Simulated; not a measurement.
All numbers below come from DFT PBE, scalar-relativistic, plane waves, PAW. Settings: cutoff 420 eV, Γ-centred meshes spaced at most about 0.3 Å⁻¹, and about 0.25 Å⁻¹ or finer for metals (2π included), Gaussian smearing. No spin polarisation in the final relaxations.

Temperature and zero-point effects are left out.

Compare these two cells of AlN₂O₂, each relaxed at this level.

A.

```
Al N O
1.0
    -1.42210    1.42210    7.04314
     1.42210   -1.42210    7.04314
     1.42210    1.42210   -7.04314
Al N O
1 2 2
Cartesian
  0.0000 0.0000 0.0000
  0.0000 0.0000 12.2517
  0.0000 0.0000 1.8345
  0.0000 0.0000 8.3334
  0.0000 0.0000 5.7529
```

B.

```
Al N O
1.0
     1.67282    0.96581    4.84513
    -1.67282    0.96581    4.84513
     0.00000   -1.93161    4.84513
Al N O
1 2 2
Direct
  0.00000 0.00000 0.00000
  0.62066 0.62066 0.62066
  0.37934 0.37934 0.37934
  0.12772 0.12772 0.12772
  0.87228 0.87228 0.87228
```

Problem. Which would you expect to be lower, and how large is the difference?

Solution. B is lower, by 287 meV/atom. A has space group I4/mmm (No. 139), 11.4 Å³/atom and no gap on its mesh; B has space group R-3m (No. 166), 9.4 Å³/atom and no gap. Counting N or O atoms around Al (for each partner element, those within 1.25 times its shortest distance or 1.15 times the sum of covalent radii, where it is the nearest in units of that sum or under 1.3; a plus sign parts groups by distance over the sum of covalent radii), A has Al 2+8 and B has Al 8. Even the lower one lies +1.16 eV/atom against the reference forms of the elements (uncorrected), so neither is stable at this level. In A, Al has 2 N at 1.83 Å and 8 O at 2.39 Å; around N lie 1 Al at 1.83 Å and 4 O at 2.08 Å; around O lie 4 N at 2.08 Å and 4 Al at 2.39 Å. In B, Al is surrounded by 2 O at 1.86 Å and 6 N at 2.04 Å; around N lie 3 Al at 2.04 Å, 3 O at 2.27 Å and 3 N at 2.35 Å; O has 1 Al at 1.86 Å, 3 O at 2.24 Å and 3 N at 2.27 Å. Both come from invented guesses. A third cell relaxed alike, in Cmmm, lies 1.73 eV/atom below the lower of the two.

No dispersion correction is applied, so the spacing and binding between layers, chains or molecules are poorly described (I4/mmm, R-3m), and this can change margins and order among such cells. In I4/mmm, R-3m an odd number of electrons in the primitive cell allows no gap without spin; a larger cell or a magnetic state could open one. A magnetic state wasn't ruled out in cells without spin, among them R-3m. Cells relaxed within their symmetry can be saddle points.

Time and hardware: 3 of the runs behind this (PBE cell relaxation; inputs of 5 atoms) took 20 s to 4.5 min of wall time each, on one thread of Intel Xeon 6975P-C (Granite Rapids). Launch command: `dft run input.yaml --threads 1 --pin off --max-ram 2560MiB --backend cpu --events-out ev --progress --plain --runs-dir out`. The hosts were shared, so the times are rough. The program was a development build.
